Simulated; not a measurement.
## Si chain started as a zigzag: one chain at several levels of theory

Aim: how far do the period, the moment and the conductance of the Si chain started as a zigzag depend on the functional, the datasets and spin-orbit coupling, and at what cost?

Calculated with an electronic-structure code; DFT PBE, plane waves, PAW; relaxation of a chain's period, in the first sound run; inputs show where later runs differ.

## 1. Set-up

The cell holds 2 atoms: 2 Si. Cell: a = 9.000 Å, b = 7.500 Å, c = 3.724 Å, α = 90.0°, β = 90.0°, γ = 90.0°. Vacuum lies along a and b. The structure's axis is c.

## 2. Relaxation of atoms and period, level PBE, cutoff 420 eV

Band widths follow the bond lengths, so the chain is relaxed first. The atoms and the third cell vector are free; the box across stays fixed as vacuum. Moments are seeded so that a magnetic state can form if it lies lower. A Fermi-Dirac smearing is set since the result may be a metal. The pressure printed is a third of the stress's trace over the whole box, vacuum included; only the stress along the axis is relaxed.

File input.yaml:

```yaml
crystal:
  lattice:
    - [9.0, 0.0, 0.0]
    - [0.0, 7.5, 0.0]
    - [0.0, 0.0, 3.7242729467]
  atoms:
    - { symbol: Si, position: [0.444993582, 0.5, 0.0], spin: 0.3 }
    - { symbol: Si, position: [0.555006418, 0.5, 0.5], spin: 0.3 }
magnetization:
  spin_polarized: true
kpoints:
  mp_grid: { grid: [1, 1, 22] }
scf:
  occupations: { method: fermi_dirac, width: 0.05 }
hamiltonian:
  xc: pbe
relax:
  cell: { fix: [a, b, alpha, beta, gamma] }
  max_steps: 60
```

The run is started by

```console
$ dft run input.yaml --threads 4 --pin off --max-ram 8192MiB --backend cpu --events-out ev --progress --plain --runs-dir out
```

Numbers of over 12 decimals in the logs are rounded to 6 here.

The log of the run:

```text
Engine: dft, aarch64-unknown-linux-gnu
Pseudopotentials: kind: paw
Pseudopotential: Si, paw, valence charge 4, recommended cutoff 420 eV (normal), Si.paw
Functional definition: PBE
  parameter kappa = 0.804
  parameter beta = 0.066725
  exchange = pbe_x(kappa = kappa, mu = beta*pi^2/3)
  correlation = pbe_c(beta = beta)
Crystal: 2 atoms, lattice volume = 251.388 Å³
Basis set: ecut = 420 eV, 4915 PW (Γ), exchange–correlation on 128×108×50 points (8 copies of the dense FFT grid, shifted against one another)
Bands: 9, of which v1, the nominal top of the filled ones, is band 4 counted from 1 (3 counted from 0)
Symmetry: 8 space group operations
Space group: Pmma (ITA 51), of the structure as read, at distance tolerance 6.3e-5 Å
Magnetic group: BNS 51.289 (UNI 387), of the structure as read, at distance tolerance 6.3e-5 Å
k-points: 12 of 22
Non-local potential: Si, projectors of the file, l = 0: 2, l = 1: 2, l = 2: 2
PAW form: soft (Blöchl's): semilocal exchange-correlation on the pseudo side does not see the compensation charge
PAW one-centre angular grid: Si, 110 points (default); XC on 64 Gauss nodes
Initial density: superposition of atomic densities (neutral atoms: chi_scale 0, normalization atom)
Starting moments: Σ|m| = 0.6 μB on 2 of 2 sites
Initial wavefunctions: pseudopotential atomic-orbital guess
Functional: x = pbe(κ = 0.804, μ = 0.219515), c = pbe(β = 0.066725)
SCF iter   1: F=—  HF=-1268.836109 eV  |F-HF|=—  |Δ(HF+E_count)|=         —  Δρ=1.08e-2 (↑8.73e-3 ↓1.08e-2)  dr2=1.46e0  dr2_m=1.48e-2  M=0.141 μB ∫|m|=0.142 μB  β_m=0.30  ethr=3.10e-3  ⟨swp⟩=7.6  Hψ=2250  notcnv=0
preconditioner: auto → LDOS  [metal: Δε(μ)=0.106 eV  Ē_g=6.953 eV  σ=0.050 eV  W_gap=0.48  n_scr=10 (ndim 8)  ℏωp=5.8 eV  f_vac=0.541  D(μ)=0.89/eV (n_scr^D=2)]
spin=Collinear: LDOS preconditioning applied to the charge; magnetization (m = ρ↑ − ρ↓) channel mixes plain (no charge-response kernel on spin).
SCF iter   2: F=—  HF=-1268.475293 eV  |F-HF|=—  |Δ(HF+E_count)|=   3.61e-1  Δρ=6.99e-3 (↑5.36e-3 ↓6.99e-3)  dr2=5.42e-1  dr2_m=1.02e-2  M=0.074 μB ∫|m|=0.075 μB  β_m=0.30  ethr=3.10e-3  ⟨swp⟩=3.7  Hψ=606  notcnv=0  defer=13
SCF iter   3: F=—  HF=-1268.276599 eV  |F-HF|=—  |Δ(HF+E_count)|=   1.99e-1  Δρ=2.30e-3 (↑1.97e-3 ↓2.30e-3)  dr2=2.00e-2  dr2_m=6.06e-3  M=0.038 μB ∫|m|=0.040 μB  β_m=0.30  ethr=3.10e-3  ⟨swp⟩=3.1  Hψ=503  notcnv=0  defer=13
SCF iter   4: F=—  HF=-1268.287960 eV  |F-HF|=—  |Δ(HF+E_count)|=   1.14e-2  Δρ=1.53e-3 (↑1.05e-3 ↓1.53e-3)  dr2=4.96e-3  dr2_m=3.32e-3  M=0.025 μB ∫|m|=0.027 μB  β_m=0.30  ethr=2.50e-4  ⟨swp⟩=3.2  Hψ=586  notcnv=0  defer=11
SCF iter   5: F=—  HF=-1268.290587 eV  |F-HF|=—  |Δ(HF+E_count)|=   2.63e-3  Δρ=9.27e-4 (↑8.84e-4 ↓9.27e-4)  dr2=3.28e-4  dr2_m=1.79e-3  M=0.017 μB ∫|m|=0.019 μB  β_m=0.30  ethr=6.20e-5  ⟨swp⟩=2.8  Hψ=392  notcnv=0  defer=11
SCF iter   6: F=—  HF=-1268.292548 eV  |F-HF|=—  |Δ(HF+E_count)|=   1.96e-3  Δρ=6.61e-4 (↑6.35e-4 ↓6.61e-4)  dr2=1.96e-5  dr2_m=9.64e-4  M=0.012 μB ∫|m|=0.013 μB  β_m=0.30  ethr=4.10e-6  ⟨swp⟩=2.7  Hψ=387  notcnv=0  defer=11
SCF iter   7: F=—  HF=-1268.293435 eV  |F-HF|=—  |Δ(HF+E_count)|=   8.87e-4  Δρ=4.75e-4 (↑4.70e-4 ↓4.75e-4)  dr2=2.83e-6  dr2_m=5.14e-4  M=0.008 μB ∫|m|=0.010 μB  β_m=0.30  ethr=2.45e-7  ⟨swp⟩=2.1  Hψ=303  notcnv=0  defer=11
Mixer restart at iter 7: flushing history
spin-set hold released at iteration 7 (site moments contracting): the magnetisation degrees of freedom join the quasi-Newton model from the next iteration; the mixer history was flushed
SCF iter   8: F=—  HF=-1268.293915 eV  |F-HF|=—  |Δ(HF+E_count)|=   4.80e-4  Δρ=3.46e-4 (↑3.43e-4 ↓3.46e-4)  dr2=1.54e-6  dr2_m=2.74e-4  M=0.006 μB ∫|m|=0.007 μB  β_m=0.65  ethr=3.54e-8  ⟨swp⟩=2.0  Hψ=302  notcnv=0  defer=11
SCF iter   9: F=—  HF=-1268.294471 eV  |F-HF|=—  |Δ(HF+E_count)|=   5.55e-4  Δρ=1.19e-5 (↑1.12e-5 ↓1.19e-5)  dr2=2.74e-8  dr2_m=3.02e-7  M=0.000 μB ∫|m|=0.001 μB  β_m=0.82  ethr=1.93e-8  ⟨swp⟩=3.4  Hψ=394  notcnv=0  defer=11
SCF iter  10: F=—  HF=-1268.294475 eV  |F-HF|=—  |Δ(HF+E_count)|=   4.19e-6  Δρ=4.24e-6 (↑3.92e-6 ↓4.24e-6)  dr2=8.09e-10  dr2_m=3.83e-8  M=0.000 μB ∫|m|=0.000 μB  β_m=0.91  ethr=3.42e-10  ⟨swp⟩=5.0  Hψ=680  notcnv=0
SCF iter  11: F=—  HF=-1268.294475 eV  |F-HF|=—  |Δ(HF+E_count)|=   1.16e-7  Δρ=4.69e-7 (↑4.69e-7 ↓3.00e-7)  dr2=8.77e-10  dr2_m=2.46e-10  M=0.000 μB ∫|m|=0.000 μB  β_m=0.87  ethr=1.01e-11  ⟨swp⟩=4.1  Hψ=607  notcnv=0
SCF iter  12: F=—  HF=-1268.294475 eV  |F-HF|=—  |Δ(HF+E_count)|=  4.35e-10  Δρ=9.93e-8 (↑7.08e-8 ↓9.93e-8)  dr2=3.22e-11  dr2_m=1.29e-11  M=0.000 μB ∫|m|=0.000 μB  β_m=0.86  ethr=1.01e-11  ⟨swp⟩=3.0  Hψ=505  notcnv=0
SCF iter  13: F=-1268.294475 eV  HF=-1268.294475 eV  |F-HF|=2.27e-12  |Δ(HF+E_count)|=  3.25e-11  Δρ=1.89e-8 (↑1.89e-8 ↓1.56e-8)  dr2=1.15e-13  dr2_m=6.59e-13  M=0.000 μB ∫|m|=0.000 μB  ethr=1.00e-12  ⟨swp⟩=2.1  Hψ=393  notcnv=0
WARN: the starting moments were not kept: the SCF closed with an absolute magnetisation of 1.2e-6 μB, where they sum to 0.6 μB in size (2 sites). That is at most 0.1 of that sum. Measured as dr2_m measures the in/out step, that magnetisation stands 1.4e-13 eV from none, at or under the dr2_threshold of 1.0e-7 eV: it is no larger than a step whose dr2_m would equal this threshold. The system may hold no moment; this S [...]
SCF 1 converged in 13 iterations: F = -1268.294475 eV  dr2 = 1.15e-13
  greatest PAW one-centre occupation: 0.694 electrons in one spin orbital (limit 2), on the Si atom at site 1 (counted from 0), in its partial waves of l = 0
relax step   1: F+E_penalty+E_count = -1268.29447496 eV  Δ(F+E_penalty+E_count) = +0.000e0 eV  max|allowed force component| = 1.626e0 eV/Å  Δτ_max = 0.0000 Å  P = +1.451 GPa  Ω = 251.388 Å³  fix = [a, b, alpha, beta, gamma]  reactions: a +1.060, b +0.143 GPa  (13 SCF iters, dr2 threshold 1.00e-7 eV, accepted)
Crystal: 2 atoms, lattice volume = 254.425 Å³
Basis set: ecut = 420 eV, 4983 PW (Γ), exchange–correlation on 128×108×50 points (8 copies of the dense FFT grid, shifted against one another)
Initial density: handed on by an earlier stage of this run
Starting moments: Σ|m| = 0.6 μB on 2 of 2 sites; this step starts from the density that it was given
Initial wavefunctions: those handed on with the density
iter 1 solved again at ethr=1.40e-4 eV; its pass at ethr=3.10e-3 eV (dr2=1.12e-2 eV) is discarded
SCF iter   1: F=—  HF=-1268.455021 eV  |F-HF|=—  |Δ(HF+E_count)|=         —  Δρ=9.62e-4 (↑8.31e-4 ↓9.62e-4)  dr2=1.09e-2  dr2_m=5.82e-5  M=0.000 μB ∫|m|=0.008 μB  β_m=0.30  ethr=1.40e-4  ⟨swp⟩=1.2  Hψ=2166  notcnv=0
[...]
SCF iter   6: F=-1268.470037 eV  HF=-1268.470037 eV  |F-HF|=3.33e-9  |Δ(HF+E_count)|=   6.59e-8  Δρ=6.24e-7 (↑6.24e-7 ↓6.05e-7)  dr2=6.68e-10  dr2_m=6.90e-10  M=0.000 μB ∫|m|=0.000 μB  β_m=0.96  ethr=1.25e-9  ⟨swp⟩=2.4  Hψ=730  notcnv=0
iter 7 did not close the SCF: its close was put off for a magnetic moment that had not settled (scf_convergence_deferred on its scf_iter line)
SCF iter   7: F=-1268.470037 eV  HF=-1268.470037 eV  |F-HF|=3.39e-10  |Δ(HF+E_count)|=   4.53e-9  Δρ=2.27e-7 (↑2.27e-7 ↓2.21e-7)  dr2=3.02e-11  dr2_m=1.12e-10  M=0.000 μB ∫|m|=0.000 μB  β_m=0.98  ethr=8.35e-12  ⟨swp⟩=1.0  Hψ=635  notcnv=0
SCF iter   8: F=-1268.470037 eV  HF=-1268.470037 eV  |F-HF|=1.61e-11  |Δ(HF+E_count)|=  6.28e-10  Δρ=5.75e-8 (↑4.30e-8 ↓5.75e-8)  dr2=3.16e-12  dr2_m=5.60e-12  M=0.000 μB ∫|m|=0.000 μB  ethr=1.00e-12  ⟨swp⟩=1.0  Hψ=704  notcnv=0
the starting moments were not kept: the SCF closed with an absolute magnetisation of 7.1e-6 μB, where they sum to 0.6 μB in size (2 sites). That is at most 0.1 of that sum. Measured as dr2_m measures the in/out step, that magnetisation stands 6.3e-12 eV from none, at or under the dr2_threshold of 2.0e-7 eV: it is no larger than a step whose dr2_m would equal this threshold.
SCF 3 converged in 8 iterations: F = -1268.470037 eV  dr2 = 3.16e-12
  greatest PAW one-centre occupation: 0.695 electrons in one spin orbital (limit 2), on the Si atom at site 1 (counted from 0), in its partial waves of l = 0
relax step   3: F+E_penalty+E_count = -1268.47003710 eV  Δ(F+E_penalty+E_count) = -1.944e-2 eV  max|allowed force component| = 8.322e-2 eV/Å  Δτ_max = 0.0257 Å  P = +0.162 GPa  Ω = 255.679 Å³  energy of the carried Pulay correction = -8.998e-5 eV  fix = [a, b, alpha, beta, gamma]  reactions: a +0.098, b +0.151 GPa  (8 SCF iters, dr2 threshold 2.00e-7 eV, accepted)
[...]
relax step   4: F+E_penalty+E_count = -1268.47097245 eV  Δ(F+E_penalty+E_count) = -9.354e-4 eV  max|allowed force component| = 5.500e-3 eV/Å  Δτ_max = 0.0027 Å  P = +0.074 GPa  Ω = 256.538 Å³  energy of the carried Pulay correction = -1.078e-4 eV  fix = [a, b, alpha, beta, gamma]  reactions: a +0.042, b +0.151 GPa  (6 SCF iters, dr2 threshold 2.00e-7 eV, accepted)
Basis set: ecut = 420 eV, 5035 PW (Γ), exchange–correlation on 128×108×54 points (8 copies of the dense FFT grid, shifted against one another)
Initial wavefunctions: pseudopotential atomic-orbital guess (no wavefunctions were taken with the density)
iter 1 solved again at ethr=1.18e-6 eV; its pass at ethr=3.10e-3 eV (dr2=9.40e-5 eV) is discarded
SCF iter   1: F=—  HF=-1268.471143 eV  |F-HF|=—  |Δ(HF+E_count)|=         —  Δρ=4.28e-6 (↑4.28e-6 ↓4.28e-6)  dr2=1.56e-8  dr2_m=1.34e-11  M=-0.000 μB ∫|m|=0.000 μB  β_m=0.30  ethr=1.18e-6  ⟨swp⟩=3.2  Hψ=2738  notcnv=0
eigensolver tolerance schedule: the retry pair's looser diagonalisation over-reported the residual by 6009.81 of it (diagonalisation noise at an unbounded share of the residual, at the tolerance the schedule requests for it); recorded, not acted on — ethr = c·dr2/N_el stays at c = 1.0e-1
preconditioner: auto → LDOS  [metal: Δε(μ)=0.005 eV  Ē_g=7.552 eV  σ=0.050 eV  W_gap=0.02  n_scr=10 (ndim 8)  ℏωp=6.6 eV  f_vac=0.586  D(μ)=1.84/eV (n_scr^D=8)]
spin=Collinear: LDOS preconditioning applied to the charge; magnetization (m = ρ↑ − ρ↓) channel mixes plain (no charge-response kernel on spin).
SCF iter   2: F=—  HF=-1268.471124 eV  |F-HF|=—  |Δ(HF+E_count)|=   1.87e-5  Δρ=2.98e-6 (↑2.98e-6 ↓2.98e-6)  dr2=7.27e-9  dr2_m=9.16e-12  M=-0.000 μB ∫|m|=0.000 μB  β_m=0.61  ethr=1.96e-10  ⟨swp⟩=3.6  Hψ=404  notcnv=0
SCF iter   3: F=—  HF=-1268.471125 eV  |F-HF|=—  |Δ(HF+E_count)|=   1.25e-6  Δρ=3.56e-7 (↑3.56e-7 ↓3.51e-7)  dr2=2.81e-10  dr2_m=1.78e-12  M=-0.000 μB ∫|m|=0.000 μB  β_m=0.56  ethr=9.08e-11  ⟨swp⟩=2.1  Hψ=320  notcnv=0
SCF iter   4: F=—  HF=-1268.471126 eV  |F-HF|=—  |Δ(HF+E_count)|=   2.21e-7  Δρ=1.18e-7 (↑1.18e-7 ↓1.10e-7)  dr2=7.05e-11  dr2_m=9.15e-13  M=-0.000 μB ∫|m|=0.000 μB  β_m=0.78  ethr=3.51e-12  ⟨swp⟩=3.2  Hψ=366  notcnv=0
SCF iter   5: F=-1268.471126 eV  HF=-1268.471126 eV  |F-HF|=8.41e-12  |Δ(HF+E_count)|=  2.64e-10  Δρ=1.32e-8 (↑1.32e-8 ↓1.11e-8)  dr2=1.95e-12  dr2_m=1.83e-13  M=-0.000 μB ∫|m|=0.000 μB  ethr=1.00e-12  ⟨swp⟩=5.8  Hψ=759  notcnv=0
the starting moments were not kept: the SCF closed with an absolute magnetisation of 1.8e-6 μB, where they sum to 0.6 μB in size (2 sites). That is at most 0.1 of that sum. Measured as dr2_m measures the in/out step, that magnetisation stands 2.5e-13 eV from none, at or under the dr2_threshold of 2.0e-11 eV: it is no larger than a step whose dr2_m would equal this threshold.
SCF 5 converged in 5 iterations: F = -1268.471126 eV  dr2 = 1.95e-12
relax step   5: F+E_penalty+E_count = -1268.47112570 eV  Δ(F+E_penalty+E_count) = -1.532e-4 eV  max|allowed force component| = 5.462e-3 eV/Å  Δτ_max = 0.0000 Å  P = +0.075 GPa  Ω = 256.538 Å³  fix = [a, b, alpha, beta, gamma]  reactions: a +0.042, b +0.151 GPa  stress off target by 3.20e-2 GPa on what of the cell is left free  SCF on the basis re-selected at this cell (its energy is not comparable with the rows above)  (5 SCF iters)
basis re-selected at this cell: Δ(F+E_penalty+E_count) = -1.532e-4 eV, ΔP = +0.001 GPa vs the last step (what re-selecting the basis moved, of the pressure what is left beyond the Pulay correction that the steps carried, after the strain that the cell walked since its last selection, with what the two solves' SCF thresholds leave and, on support functions, any second-order correction that the steps lacked; it is no measure of the basis error at this ecutwfc). The dense FFT grid was sized anew with the basis: this SCF ran on 64×54×27 points, the steps before it on 64×54×25, so part of this shift can come from that change (see relax.cell in the input reference). [rest of the remark cut]
SCF converged after 5 iterations
Magnetization: -0.0000 μB (4.0000 up, 4.0000 down)
Absolute magnetization: 0.0000 μB (∫|ρ↑−ρ↓|, with the PAW one-centre terms)
Spin contamination: 0.0000 ħ² per cell (⟨S²⟩ above its minimum at these occupations)
Per-site moments (μB) at R_I (Å): [(-2.3482343139931202e-7, 0.918463), (-2.348234313912344e-7, 0.918463)]
Free energy (F): -1268.471126 eV
Harris-Foulkes:  -1268.471126 eV  (|F-HF|=8.41e-12)
Internal energy: -1268.458157 eV  (E = F + TS)
E sigma→0 (E₀):  -1268.464642 eV
Entropy (-TS):   -0.012968 eV (-6.484 meV/atom)
Fermi energy:    -3.059431 eV
--- Per-component energies (eV) ---
  E_band       = -56.679846
  E_kinetic    = 74.290226
  E_local      = -390.978816  (includes V_loc(G=0)·N_el)
  E_nonlocal   = 53.090163
  E_hartree    = 149.492693
  E_xc         = -106.609944
  E_vxc        = -88.069751  (∫ρ·V_xc dr)
  E_paw        = -1024.602576  (= ΣΔE_a)
  E_vpaw       = -3.997042  (= ΣTr[D̂ρ^β])
  E_aug_tail   = 0.000015  (compensation charges beyond the density's cutoff)
  E_ewald      = -23.139918
  E_smearing   = -0.012968  (= −TS)
  E_closure    = -0.000000  (closes the sum)
  Σ components = -1268.471126   (vs F -1268.471126, Δ=0.00e0)
--- Forces (eV/Å), atoms counted from 1 ---
  atom   1  Si    -0.00546198     0.00000000    -0.00000000
  atom   2  Si     0.00546198    -0.00000000     0.00000000
  max |Σ_I F_I| component: 0.00e0 eV/Å
--- Stress (GPa, compression-positive) ---
        0.042281       0.000000       0.000000
        0.000000       0.151094      -0.000000
        0.000000      -0.000000       0.031969
  P = ⅓ Tr σ = 0.0751 GPa (0.751 kbar)
--- Relaxed structure (4 steps of the walk, 4 accepted, 1 SCFs on fresh bases) ---
  F+E_penalty+E_count = -1268.47112570 eV   max|allowed force component| = 5.462e-3 eV/Å   (the final SCF, on the basis selected at the relaxed cell)
  cell:  # Å, volume = 256.5381 Å³
    - [9.0, 0, 0]
    - [0, 7.5, 0]
    - [0, 0, 3.800564]
  atoms:
    - { symbol: Si, position: [0.435532, 0.5, 0] }
    - { symbol: Si, position: [0.564468, 0.5, 0.500000] }
```

The job ended after 5.3 s (4 threads of Arm Neoverse V2, shared host; peak memory 0.46 GiB; 20 s of CPU time).

Relaxation path:

```
step  energy less that of the first step (eV)  largest force component (eV/Å)  pressure (GPa)  volume (Å³)
   1                                   0.0000                          1.6261            1.45       251.39
   2                                  -0.1561                          0.5012            0.50       254.43
   3                                  -0.1756                          0.0832            0.16       255.68
   4                                  -0.1765                          0.0055            0.07       256.54
  5*                                  -0.1767                          0.0055            0.08       256.54
```

Relaxation steps marked * repeat the geometry before them on a plane-wave basis chosen anew for their cell, so energy and pressure can jump there.

Forces are held to the 8 operations that the run works with; a distortion that breaks them can't arise in this run.

```csv
cell as run,before,after,change
c (Å),3.724,3.801,+2.0 %
```

The atoms that moved most (Å, along periodic axes as changes of fractional coordinates times the final cell, across vacuum about the mean position):

```
atom      dx     dy     dz  length
 Si1  -0.085  0.000  0.000   0.085
 Si2   0.085  0.000  0.000   0.085
```

The relaxed structure:

```cif
data_structure
_symmetry_space_group_name_H-M 'P 1'
_symmetry_Int_Tables_number 1
_cell_length_a 9.0000
_cell_length_b 7.5000
_cell_length_c 3.8006
_cell_angle_alpha 90.000
_cell_angle_beta 90.000
_cell_angle_gamma 90.000
_cell_volume 256.54
loop_
_atom_site_label
_atom_site_type_symbol
_atom_site_fract_x
_atom_site_fract_y
_atom_site_fract_z
_atom_site_occupancy
Si1 Si 0.43553 0.50000 0.00000 1
Si2 Si 0.56447 0.50000 0.50000 1
```

Numbers from this step:

```yaml
energy_at_zero_smearing: -1268.4646 eV
cell_length_along_the_wire: 3.801 Å
```

The cell's length comes to 3.801 Å with no moment.

(Part 1 of 4 ends here.)

[Logs are printed without paths, hosts, clocks, repeated set-up lines and the standing remarks that a program may print on its own settings, such as how far it seeks lower states.]

[Hosts, paths, dates, database ids (printed as entryN), source tags and the programs' standing remarks are cut or masked in the printed files.]
